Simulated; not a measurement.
What DFT gives for YbBiSe

```
Se Yb Bi
1.0
     4.57250    0.01305   -0.12298
     0.01305    4.56582   -0.09492
    -0.20457   -0.15789    7.40004
Se Yb Bi
2 2 2
Cartesian
  0.8775 0.9958 5.3379
  3.1639 3.4846 1.9373
  1.0046 0.9339 0.9796
  3.1517 3.3483 6.1299
  3.4626 1.1718 3.5450
  1.1605 3.4082 3.5574
```

The numbers come from plane-wave PAW DFT: PBE, with U_eff = 4.35 eV on Yb f (all-electron-ortho-atomic projectors), collinear spin, 420 eV, 4×4×3 (shifted by 0.5, 0, 0.5 steps) k points, fermi-dirac occupations (width 0.1 eV). Nothing was relaxed.

The state carries no moments; the state need not be the lowest.

(1) Where is the largest force?

(2) What does the stress say?

(3) What do density and ELF say about some of the short contacts?

(4) What happens at the Fermi level?

Origin: a cell with some sites substituted, so it need not be a known compound. Caveats: the input typed no starting moments; the k mesh is coarse if the cell is a metal; atoms or cell far from equilibrium.

## Answers

(1) The largest is on Se2: 5.86 eV/Å, components (0.71, -0.26, -5.81). It makes 136° with the line to a nearest neighbour, Bi6 at 2.58 Å, pointing away from it.

(2) The pressure is 15.2 GPa (compression positive), so with the atoms held at these fractions the cell would first expand; the forces are large, so a full relaxation may end otherwise. The principal stresses 12.6, 15.1, 17.8 GPa differ, so its shape would change too.

(3) Se–Bi at 2.58 Å: least valence density 0.48 e/Å³ and ELF 0.36 there. Se–Yb at 3.05 Å: least valence density 0.17 e/Å³ and ELF 0.14 there. Yb–Bi at 3.25 Å: least valence density 0.16 e/Å³ and ELF 0.16 there. These are pseudo-fields; inside the PAW spheres they differ from the all-electron ones.

(4) It is a metal, with about 4 states/eV a cell as the mean within 0.25 eV of the Fermi level, mostly Bi p (35 %), Yb d (34 %) and Se p (17 %).

Time and hardware: the run behind this (6 atoms in its input) took 44 s of wall time on one thread (processor not recorded). The program was a development build.
